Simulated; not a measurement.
All cells: G0W0@PBE, plasmon-pole screening, hard PAW set made for 700 eV; response cutoff 200 eV, empty bands to 200 eV, primitive cells on a 4×4×4 mesh, the pole fitted at a frequency of each cell's own, no spin-orbit coupling. Band edges are those of the mesh. The mesh is coarse, the sums aren't at the basis limit and many cells are compressed or hypothetical, so the values aren't those of the ambient crystals.

Q: Order these cells by the G0W0 gap between the Kohn-Sham band edges, smallest first.
A.
```cif
data_structure
_symmetry_space_group_name_H-M 'P 1'
_symmetry_Int_Tables_number 1
_cell_length_a 2.8468
_cell_length_b 2.8468
_cell_length_c 2.8468
_cell_angle_alpha 60.000
_cell_angle_beta 60.000
_cell_angle_gamma 60.000
_cell_volume 16.31
loop_
_atom_site_label
_atom_site_type_symbol
_atom_site_fract_x
_atom_site_fract_y
_atom_site_fract_z
_atom_site_occupancy
Li1 Li 0.00000 0.00000 0.00000 1
F1 F 0.50000 0.50000 0.50000 1
```
B.
```yaml
crystal:
  lattice:
    - [0.00000, 2.42500, 2.42500]
    - [2.42500, 0.00000, 2.42500]
    - [2.42500, 2.42500, 0.00000]
  atoms:
    - { symbol: Os, position: [0.00000, 0.00000, 0.00000] }
    - { symbol: O, position: [0.25000, 0.25000, 0.25000] }
    - { symbol: O, position: [0.75000, 0.75000, 0.75000] }
```
C.
```yaml
crystal:
  lattice:
    - [0.00000, 1.78350, 1.78350]
    - [1.78350, 0.00000, 1.78350]
    - [1.78350, 1.78350, 0.00000]
  atoms:
    - { symbol: C, position: [0.00000, 0.00000, 0.00000] }
    - { symbol: C, position: [0.25000, 0.25000, 0.25000] }
```
D.
```yaml
crystal:
  lattice:
    - [3.80000, 0.00000, 0.00000]
    - [0.00000, 3.80000, 0.00000]
    - [0.00000, 0.00000, 3.80000]
  atoms:
    - { symbol: Tl, position: [0.00000, 0.00000, 0.00000] }
    - { symbol: Cl, position: [0.50000, 0.50000, 0.50000] }
```
E.
```yaml
crystal:
  lattice:
    - [0.00000, 2.10370, 2.10370]
    - [2.10370, 0.00000, 2.10370]
    - [2.10370, 2.10370, 0.00000]
  atoms:
    - { symbol: Si, position: [0.00000, 0.00000, 0.00000] }
    - { symbol: C, position: [0.25000, 0.25000, 0.25000] }
```

A: B (1.89 eV), E (2.03 eV), D (3.12 eV), C (5.82 eV), A (13.40 eV).

Model cells at fixed atoms, which needn't be the relaxed known crystals. OsO2: open d or f shells are treated without spin polarisation, so the state needn't be the lowest.
